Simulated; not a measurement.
## Two states of CoO

```
CELL_PARAMETERS angstrom
4.25437 2.12718 2.12718
2.12718 4.25437 2.12718
2.12718 2.12718 4.25437
ATOMIC_POSITIONS crystal
Co 0.00000 0.00000 0.00000
Co 0.50000 0.50000 0.50000
O 0.25000 0.25000 0.25000
O 0.75000 0.75000 0.75000
```

Level: PBE, with U_eff = 4.7 eV on Co d (all-electron-ortho-atomic projectors); 420 eV; 7×7×7 Γ-centred mesh; fermi-dirac occupations (width 0.0244 eV); the program, fixed geometry.

State A: Co1 up, Co2 down (collinear spin). State B: Co1 up, Co2 up (collinear spin).

**Question.** Which state is lower, and how do they differ?

**Answer.** State A is lower by 39.0 meV an atom at zero smearing.

```
state  free energy (meV/atom)  largest moment in a small sphere (μB)  net moment (μB/cell)  gap on mesh (eV)  pressure (GPa)  largest force (eV/Å)
    A                     0.0                                   2.57                  0.00              2.64             9.1                  0.00
    B                    39.0                                   2.62                  6.00              1.57            11.3                  0.00
```

Origin: a known structure type with other elements, at an estimated volume, so it need not be a known compound. Caveats: gaps of Fe, Co and Ni magnets come out low on these datasets; an odd or shifted mesh can miss the band edges, so this level's true gap may be smaller; atoms or cell far from equilibrium.

Two timed runs behind this (inputs of 4 atoms) took 17 s of wall time each, on one thread (processor not recorded). The program was a development build.
